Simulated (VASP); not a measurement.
# Al (Cmmm) in VASP: a series of runs, part 2 of 3

VASP 6.6.1. Earlier steps stand in the parts before.

### 3 Single point, PBE

This run uses another cell than the first one, of 18.84 Å³/atom, 0.984 times its volume.

INCAR

```
PREC     = Accurate       # precision mode
ENCUT    = 520            # plane-wave cutoff, eV
EDIFF    = 1E-6           # SCF threshold, eV
ISMEAR   = 0              # smearing method
SIGMA    = 0.1            # smearing width, eV
LREAL    = False          # projectors in reciprocal space
LASPH    = True           # aspherical terms in the spheres
NELM     = 80             # most SCF steps
ALGO     = Normal         # electronic algorithm
ISIF     = 2              # what is computed and relaxed
LWAVE    = False          # write WAVECAR
LCHARG   = False          # write CHGCAR
GGA      = PE             # functional
NBANDS   = 8              # bands
```

KPOINTS

```
regular mesh
0
Gamma
  8 8 6
```

POSCAR

```
Al
1.0
    1.3738923085     -2.4120652201      0.0000000000
    1.3738923085      2.4120652201      0.0000000000
    0.0000000000      0.0000000000      2.8419271846
Al
1
Direct
    0.0000000000      0.0000000000      0.0000000000
```

Potentials or basis: VASP PAW PBE potentials, release 64 (Al).

Started as:

```
$ cat potpaw_PBE.64/Al/POTCAR > POTCAR
$ mpirun -np 1 vasp_std > vasp.out
```

OUTCAR:

```text
PREC = Accurate
   ENCUT = 520
   EDIFF = 1E-6
   ISMEAR = 0
   LREAL = False
   LASPH = True
   NELM = 80
   ISIF = 2
   GGA = PE

 ion  position               nearest neighbor table
   1  0.000  0.000  0.000-

  LATTYP: Found a base centered orthorhombic cell.
 ALAT       =     2.7477846170
 B/A-ratio  =     1.7556435866
 C/A-ratio  =     1.0342612616

  Lattice vectors:

 A1 = (   1.3738923085,  -2.4120652201,   0.0000000000)
 A2 = (   1.3738923085,   2.4120652201,   0.0000000000)
 A3 = (   0.0000000000,   0.0000000000,   2.8419271846)

Analysis of symmetry for initial positions (statically):
=====================================================================
 Subroutine PRICEL returns:
 Original cell was already a primitive cell.

 Routine SETGRP: Setting up the symmetry group for a
 base centered orthorhombic supercell.

 Subroutine GETGRP returns: Found  8 space group operations
 (whereof  8 operations were pure point group operations)
 out of a pool of  8 trial point group operations.

The static configuration has the point symmetry D_2h.

Analysis of symmetry for dynamics (positions and initial velocities):
=====================================================================
 Subroutine PRICEL returns:
 Original cell was already a primitive cell.

 Routine SETGRP: Setting up the symmetry group for a
 base centered orthorhombic supercell.

 Subroutine GETGRP returns: Found  8 space group operations
 (whereof  8 operations were pure point group operations)
 out of a pool of  8 trial point group operations.

The dynamic configuration has the point symmetry D_2h.

 Subroutine INISYM returns: Found  8 space group operations
 (whereof  8 operations are pure point group operations),
 and found     1 'primitive' translations

----------------------------------------------------------------------------------------

                                     Primitive cell

  volume of cell :      18.8358

  direct lattice vectors                    reciprocal lattice vectors
     1.373892309 -2.412065220  0.000000000     0.363929543 -0.207291244  0.000000000
     1.373892309  2.412065220  0.000000000     0.363929543  0.207291244  0.000000000
     0.000000000  0.000000000  2.841927185     0.000000000  0.000000000  0.351873899

  length of vectors
     2.775903223  2.775903223  2.841927185     0.418824990  0.418824990  0.351873899

  position of ions in fractional coordinates (direct lattice)
     0.000000000  0.000000000  0.000000000

  ion indices of the primitive-cell ions
   primitive index   ion index
                 1           1

----------------------------------------------------------------------------------------

 KPOINTS: regular mesh

Automatic generation of k-mesh.
 Grid dimensions read from file:
 generate k-points for:    8    8    6

 Generating k-lattice:

  Cartesian coordinates                     Fractional coordinates (reciprocal lattice)
     0.045491193 -0.025911405  0.000000000     0.125000000 -0.000000000  0.000000000
     0.045491193  0.025911405  0.000000000    -0.000000000  0.125000000  0.000000000
     0.000000000  0.000000000  0.058645650     0.000000000  0.000000000  0.166666667

  Length of vectors
     0.052353124  0.052353124  0.058645650

  Shift w.r.t. Gamma in fractional coordinates (k-lattice)
     0.000000000  0.000000000  0.000000000

 Subroutine IBZKPT returns following result:
 ===========================================

 Found     84 irreducible k-points:

 Following reciprocal coordinates:
            Coordinates               Weight
  0.000000  0.000000  0.000000      1.000000
  0.125000 -0.000000  0.000000      4.000000
  0.250000 -0.000000  0.000000      4.000000
  0.375000 -0.000000  0.000000      4.000000
  0.500000 -0.000000  0.000000      2.000000
  0.125000  0.125000  0.000000      2.000000
[... 16 lines left out ...]
  0.125000 -0.000000  0.166667      8.000000
  0.250000 -0.000000  0.166667      8.000000
 [... further k-points ...]
   k-points           NKPTS =     84   k-points in BZ     NKDIM =     84   number of bands    NBANDS=      8
   number of dos      NEDOS =    301   number of ions     NIONS =      1
   total plane-waves  NPLWV =  13824
   dimension x,y,z NGX =    24 NGY =   24 NGZ =   24
   dimension x,y,z NGXF=    48 NGYF=   48 NGZF=   48
   ions per type =               1
   NGX,Y,Z   is equivalent  to a cutoff of  14.37, 14.37, 14.04 a.u.
   NGXF,Y,Z  is equivalent  to a cutoff of  28.75, 28.75, 28.08 a.u.
 SYSTEM =  unknown system
   PREC   = accura    normal or accurate (medium, high low for compatibility)
   ISTART =      0    job   : 0-new  1-cont  2-samecut
   ICHARG =      2    charge: 1-file 2-atom 10-const
   ISPIN  =      1    spin polarized calculation?
   LNONCOLLINEAR =      F non collinear calculations
   LSORBIT =      F    spin-orbit coupling
   LASPH  =      T    aspherical Exc in radial PAW
   ENCUT  =  520.0 eV  38.22 Ry    6.18 a.u.   5.16  5.16  5.28*2*pi/ulx,y,z
   NELM   =     80;   NELMIN=  2; NELMDL= -5     # of ELM steps
   EDIFF  = 0.1E-05   stopping-criterion for ELM
   LREAL  =      F    real-space projection
   EDIFFG = 0.1E-04   stopping-criterion for IOM
   NSW    =      0    number of steps for IOM
   IBRION =     -1    ionic relax: 0-MD 1-quasi-New 2-CG
   NFREE  =      0    steps in history (QN), initial steepest desc. (CG)
   ISIF   =      2    stress and relaxation
   ISYM   =      2    0-nonsym 1-usesym 2-fastsym
   POTIM  = 0.5000    time-step for ionic-motion
   TEBEG  =    0.0;   TEEND  =   0.0 temperature during run
   PSTRESS=    0.0 pullay stress
   NELECT =       3.0000    total number of electrons
   NUPDOWN=      -1.0000    fix difference up-down
   EMIN   =  10.00;   EMAX   =-10.00  energy-range for DOS
   EFERMI =   0.00;   METHOD = LEGACY
   ISMEAR =     0;   SIGMA  =   0.10  broadening in eV -4-tet -1-fermi 0-gaus
   EFERMI_NEDOS =   21; number of points for ismear=-14 and -15
   IALGO  =     38    algorithm
   IMIX   =      4    mixing-type and parameters
     AMIX     =   0.40;   BMIX     =  1.00
     AMIX_MAG =   1.60;   BMIX_MAG =  1.00
  volume/ion in A,a.u.               =      18.84       127.11
  Fermi-wavevector in a.u.,A,eV,Ry     =   0.887402  1.676946 10.714345  0.787482
  Thomas-Fermi vector in A             =   2.008695
   LORBIT       =      0    0 simple, 1 ext, 2 COOP (PROOUT), +10 PAW based schemes
   GGA     = PE    functional components
   LHFCALC =     F    Hartree Fock is set to
   AEXX    =    0.0000 exact exchange contribution
   IVDW    =     0    specifies the selected vdW correction
   LEPSILON=     F    determine dielectric tensor
   LRPA    =     F    only Hartree local field effects (RPA)
 non-spin polarized calculation
 Gauss-broadening in eV      SIGMA  =   0.10
  energy-cutoff  :      520.00
  volume of cell :       18.84
 maximum number of plane-waves:       519
 NGX is ok and might be reduce to    24

 number of electron       3.0000000 magnetization

 Free energy of the ion-electron system (eV)
  ---------------------------------------------------
  ext. energy  EPLUGINS =         0.00000000
  ---------------------------------------------------
  free energy    TOTEN  =        -3.53069051 eV

  energy without entropy =       -3.52822633  energy(sigma->0) =       -3.52945842

 E-fermi :   6.4573     XC(G=0):  -9.6764

 val. band max:        6.3567070325   @ k =   0.5000   0.1250   0.3333
 cond. band min:       6.4999926275   @ k =   0.5000   0.3750   0.5000
 fundamental gap:      0.1432855950
 Fermi energy:         6.4572562847

 k-point     1 :       0.0000    0.0000    0.0000
  band No.  band energies     occupation
      1      -3.6688      2.00000
      2      13.4425      0.00000
      3      13.5379      0.00000
      4      19.3533      0.00000
      5      19.6136      0.00000
      6      19.7784      0.00000
      7      19.9321      0.00000
      8      23.4143      0.00000
[... 243 lines left out ...]
 k-point    24 :       0.2500   -0.0000    0.1667
  band No.  band energies     occupation
      1      -1.5673      2.00000
      2       9.5399      0.00000
      3      11.3724      0.00000
      4      15.8897      0.00000
      5      17.0214      0.00000
      6      21.8924      0.00000
      7      22.9266      0.00000
      8      26.0447      0.00000

 [... further k-points ...]
[... 5 lines left out ...]
  --------------------------------------------------------------------------------------
  -------------------------------------------------------------------------------------
  Total        0.0285840      0.0018627      0.0052627      0.0000000      0.0000000      0.0000000
  in kB        2.4313573      0.1584456      0.4476470      0.0000000      0.0000000      0.0000000
  external PRESSURE =       1.0124833 kB  Pullay stress =       0.0000000 kB

 VOLUME and BASIS-vectors are now :
 -----------------------------------------------------------------------------
  energy-cutoff  :      520.00
  volume of cell :       18.84
      direct lattice vectors                 reciprocal lattice vectors
     1.373892309 -2.412065220  0.000000000     0.363929543 -0.207291244  0.000000000
     1.373892309  2.412065220  0.000000000     0.363929543  0.207291244  0.000000000
     0.000000000  0.000000000  2.841927185     0.000000000  0.000000000  0.351873899

 POSITION                                       TOTAL-FORCE (eV/Angst)
 -----------------------------------------------------------------------------------
      0.00000      0.00000      0.00000        -0.000000      0.000000      0.000000
 -----------------------------------------------------------------------------------
    total drift:                                0.000000     -0.000000      0.000000

  FREE ENERGIE OF THE ION-ELECTRON SYSTEM (eV)
  ---------------------------------------------------
  free  energy   TOTEN  =        -3.5306905129 eV

  energy  without entropy=       -3.5282263285  energy(sigma->0) =       -3.52945842
```

Wall time 5.4 s (1 thread of AMD EPYC 9R45 (Zen 5), shared host); peak memory 0.1 GiB.

Results:

| Quantity | Value |
| --- | --- |
| Free energy | -3.5307 eV |
| Pressure | 0.1 GPa |
| Band gap on the k mesh | none (metal or under the smearing width) |

Caveat: the k mesh is coarse (spacing up to 0.37 Å⁻¹), so the values aren't converged.

### 4 Relaxation of cell and atoms, PBE

INCAR

```
PREC     = Accurate       # precision mode
ENCUT    = 600            # plane-wave cutoff, eV
EDIFF    = 1E-6           # SCF threshold, eV
ISMEAR   = 0              # smearing method
SIGMA    = 0.1            # smearing width, eV
LREAL    = False          # projectors in reciprocal space
LASPH    = True           # aspherical terms in the spheres
NELM     = 100            # most SCF steps
ALGO     = Fast           # electronic algorithm
ISIF     = 3              # what is computed and relaxed
LWAVE    = False          # write WAVECAR
LCHARG   = False          # write CHGCAR
GGA      = PE             # functional
IBRION   = 2              # ionic algorithm
NSW      = 90             # ionic steps
EDIFFG   = -0.04          # ionic threshold
```

KPOINTS is that of step 3.

POSCAR

```
Al
1.0
    1.2068886236     -2.2532703202      0.0000000000
    1.2068886236      2.2532703202      0.0000000000
    0.0000000000      0.0000000000      3.5188057056
Al
1
Direct
    0.0000000000      0.0000000000      0.0000000000
```

Potentials or basis: VASP PAW PBE potentials, release 64 (Al).

Started as:

```
$ cat potpaw_PBE.64/Al/POTCAR > POTCAR
$ mpirun -np 1 vasp_std > vasp.out
```

OUTCAR:

```text
PREC = Accurate
   ENCUT = 600
   EDIFF = 1E-6
   ISMEAR = 0
   LREAL = False
   LASPH = True
   NELM = 100
   ISIF = 3
   GGA = PE
   IBRION = 2
   NSW = 90
   EDIFFG = -0.04

 ion  position               nearest neighbor table
   1  0.000  0.000  0.000-

  LATTYP: Found a base centered orthorhombic cell.
 ALAT       =     2.4137772472
 B/A-ratio  =     1.8670076726
 C/A-ratio  =     1.4578005115

  Lattice vectors:

 A1 = (   1.2068886236,  -2.2532703202,   0.0000000000)
 A2 = (   1.2068886236,   2.2532703202,   0.0000000000)
 A3 = (   0.0000000000,   0.0000000000,   3.5188057056)

Analysis of symmetry for initial positions (statically):
=====================================================================
 Subroutine PRICEL returns:
 Original cell was already a primitive cell.

 Routine SETGRP: Setting up the symmetry group for a
 base centered orthorhombic supercell.

 Subroutine GETGRP returns: Found  8 space group operations
 (whereof  8 operations were pure point group operations)
 out of a pool of  8 trial point group operations.

[... 173 lines left out ...]
  external PRESSURE =     142.8703218 kB  Pullay stress =       0.0000000 kB
[... 86 lines left out ...]
  FREE ENERGIE OF THE ION-ELECTRON SYSTEM (eV)
  ---------------------------------------------------
  free  energy   TOTEN  =        -3.3783587667 eV

  energy  without entropy=       -3.3747365899  energy(sigma->0) =       -3.37654768

[... ionic steps 4 to 7 ...]

--------------------------------------- Ionic step        8  -------------------------------------------

 number of electron       3.0000000 magnetization

------------------------ aborting loop because EDIFF is reached ----------------------------------------
[... 65 lines left out ...]
--------------------------------------- Ionic step       10  -------------------------------------------

 number of electron       3.0000000 magnetization

 Free energy of the ion-electron system (eV)
  ---------------------------------------------------
  ext. energy  EPLUGINS =         0.00000000
  ---------------------------------------------------
  free energy    TOTEN  =        -3.53066956 eV

  energy without entropy =       -3.52793957  energy(sigma->0) =       -3.52930456

 E-fermi :   6.4287     XC(G=0):  -9.6657

 val. band max:        6.4202819182   @ k =   0.3750  -0.0000   0.1667
 cond. band min:       6.4984486854   @ k =   0.3750   0.2500   0.5000
 fundamental gap:      0.0781667673
 Fermi energy:         6.4287109955

 k-point     1 :       0.0000    0.0000    0.0000
  band No.  band energies     occupation
      1      -3.6781      2.00000
      2      13.3826      0.00000
      3      13.4961      0.00000
      4      19.4152      0.00000
      5      19.6398      0.00000
[... 177 lines left out ...]
 k-point    24 :       0.2500   -0.0000    0.1667
  band No.  band energies     occupation
      1      -1.5972      2.00000
      2       9.4575      0.00000
      3      11.2286      0.00000
      4      16.0404      0.00000
      5      17.0750      0.00000

 [... further k-points ...]
[... 5 lines left out ...]
  --------------------------------------------------------------------------------------
  -------------------------------------------------------------------------------------
  Total       -0.0074939      0.0066967     -0.0193360      0.0000000      0.0000000      0.0000000
  in kB       -0.6355447      0.5679357     -1.6398485      0.0000000      0.0000000      0.0000000
  external PRESSURE =      -0.5691525 kB  Pullay stress =       0.0000000 kB
[... 16 lines left out ...]
  FREE ENERGIE OF THE ION-ELECTRON SYSTEM (eV)
  ---------------------------------------------------
  free  energy   TOTEN  =        -3.5306695581 eV

  energy  without entropy=       -3.5279395710  energy(sigma->0) =       -3.52930456

 reached required accuracy - stopping structural energy minimisation
```

It took 23 s on 1 thread of AMD EPYC 9R45 (Zen 5), shared host; peak memory 0.11 GiB.

Results:

* Free energy: -3.5307 eV
* Relaxed volume: 18.89 Å³/atom
* Relaxed cell: a = 2.764 Å, b = 2.764 Å, c = 2.846 Å, α = 90.00°, β = 90.00°, γ = 119.64°
* Space group after relaxing (to 0.05 Å): P6/mmm (No. 191)
* Energy gained by relaxing: 460.5 meV/atom
* Ionic steps: 10
* Pressure after relaxing: -0.1 GPa
* Band gap on the k mesh: none (metal or under the smearing width)

Step by step:
| step | energy change (eV) | largest force (eV/Å) | pressure (GPa) | volume (Å³) |
| --- | --- | --- | --- | --- |
| 1 | 0.0000 | 0.0000 | 14.29 | 19.14 |
| 2 | -0.2857 | 0.0000 | -7.18 | 23.96 |
| 3 | -0.3082 | 0.0000 | -4.44 | 22.57 |
| 4 | -0.3955 | 0.0000 | -3.63 | 21.12 |
| 5 | -0.4435 | 0.0000 | -2.66 | 20.02 |
| 6 | -0.3941 | 0.0000 | 4.42 | 17.78 |
| 7 | -0.4580 | 0.0000 | -1.52 | 19.37 |
| 8 | -0.4594 | 0.0000 | -0.94 | 19.13 |
| 9 | -0.4603 | 0.0000 | 0.39 | 18.78 |
| 10 | -0.4605 | 0.0000 | -0.06 | 18.89 |

Final structure:
```yaml
crystal:
  lattice:
    - [1.38930, -2.38899, 0.00000]
    - [1.38930, 2.38899, 0.00000]
    - [0.00000, 0.00000, 2.84598]
  atoms:
    - { symbol: Al, position: [0.00000, 0.00000, 0.00000] }
```

Caveat: the k mesh is coarse (spacing up to 0.37 Å⁻¹), so the values aren't converged.

### 5 Single point, PBE

This run uses another cell than the first one: it holds 2 atoms, not 1.

INCAR

```
  PREC = Accurate
  ENCUT = 520
  EDIFF = 1E-6
  ISMEAR = 0
  SIGMA = 0.1
  LREAL = F
  LASPH = T
  NELM = 60
  ALGO = Normal
  ISIF = 2
  LWAVE = F
  LCHARG = T
  GGA = PE
  LELF = T
  LVHAR = T
  NBANDS = 10
```

KPOINTS

```
regular mesh
0
Gamma
  6 6 6
```

POSCAR

```
Al
1.0
    1.6648415754      0.9611967316      3.9865693187
   -1.6648415754      0.9611967316      3.9865693187
    0.0000000000     -1.9223934634      3.9865693187
Al
2
Direct
    0.0577000000      0.0577000000      0.0577000000
    0.9423000000      0.9423000000      0.9423000000
```

Started as:

```
$ cat potpaw_PBE.64/Al/POTCAR > POTCAR
$ mpirun -np 1 vasp_std > vasp.out
```

Run time: 14 s. Hardware: 1 thread of AMD EPYC 9R45 (Zen 5), shared host; peak memory 0.15 GiB.

Results (log left out):

```
Free energy            : 9.6988 eV
Pressure               : 79.2 GPa
Largest force          : 46.296 eV/Å
Band gap on the k mesh : none (metal or under the smearing width)
```

Forces in eV/Å, atoms in the order of the input:
```
Al    0.000   0.000  46.296
Al    0.000   0.000 -46.296
```

Stress tensor (GPa, compression positive):
```
 -8.99   0.00   0.00
  0.00  -8.99   0.00
  0.00   0.00 255.50
```

Levels at points of the mesh, in eV from the Fermi level:
```tsv
k point	band 1	band 2	band 3	band 4	band 5	band 6	band 7	band 8
(0.00, 0.00, 0.00)	-9.73	-0.88	0.20	3.70	3.70	7.71	7.71	10.01
(0.50, 0.00, 0.00)	-5.88	-4.69	0.81	1.09	1.81	5.54	6.04	6.67
(0.50, 0.50, 0.00)	-5.22	-4.32	-1.30	-0.33	1.22	4.34	8.45	9.46
(0.50, 0.50, 0.50)	-8.36	-6.09	3.49	3.49	7.47	7.47	8.32	9.74
```

Caveat: the k mesh is coarse (spacing up to 0.37 Å⁻¹), so the values aren't converged; the pressure on the cell as given is tens of GPa; forces of over 1 eV/Å show positions far from the minimum, so gaps and moduli don't describe the material at rest.

[end of part 2 of 3]
